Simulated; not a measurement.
Crystal: TiAs.

```
Ti As
1.0
     3.19461    0.00000    0.00000
     0.00000    3.19461    0.00000
     0.00000    0.00000    3.19461
Ti As
1 1
Cartesian
  1.5973 1.5973 1.5973
  0.0000 0.0000 0.0000
```

The cell was built by a generator and needn't be a form met in nature.

- Program: an electronic-structure code
- Task: single point
- Functional: PBE
- Potentials or basis: all-electron LAPW, scalar-relativistic
- Cutoff: 233 eV (chosen from the basis error)
- Basis error allowed: 0.001 eV/atom
- k mesh: 8 × 8 × 8
- Occupations: fermi-dirac, width 0.05 eV
- Spin: no spin polarisation

On this cell: pressure -0.2 GPa; largest force zero by symmetry; band gap on the k mesh none (metal or under the smearing width).

The same run follows on a disturbed copy (atoms moved at random, drawn with an rms of 0.05 Å):

```xyz
2
Lattice="3.1946 0.0000 0.0000 0.0000 3.1946 0.0000 0.0000 0.0000 3.1946" Properties=species:S:1:pos:R:3 pbc="T T T"
Ti    1.6313    1.5831    1.6281
As   -0.0054   -0.0388   -0.0163
```

Task: What changes?

Result: The energy (extrapolated to zero smearing) moves by +3.5 meV/atom; pressure 0.0 GPa; largest force 0.214 eV/Å; band gap on the k mesh none (metal or under the smearing width).

Forces in eV/Å, atoms in the order of the input:
```
Ti  -0.128 -0.080 -0.152
As   0.128  0.080  0.152
```

Stress tensor (GPa, compression positive):
```
 0.03  0.11  0.22
 0.11  0.11  0.14
 0.22  0.14 -0.01
```

Run times: of two timed runs behind this (PBE single point; inputs of 2 atoms), the shorter took 16 s of wall time and the longer 2.4 min, on one thread of Intel Xeon at 2.5 GHz (Skylake/Cascade Lake). Launch command: `dft run input.yaml --threads 1 --pin off --max-ram 3072MiB --backend cpu --events-out ev --progress --plain --runs-dir out`. The hosts were shared, and the program was a development build.
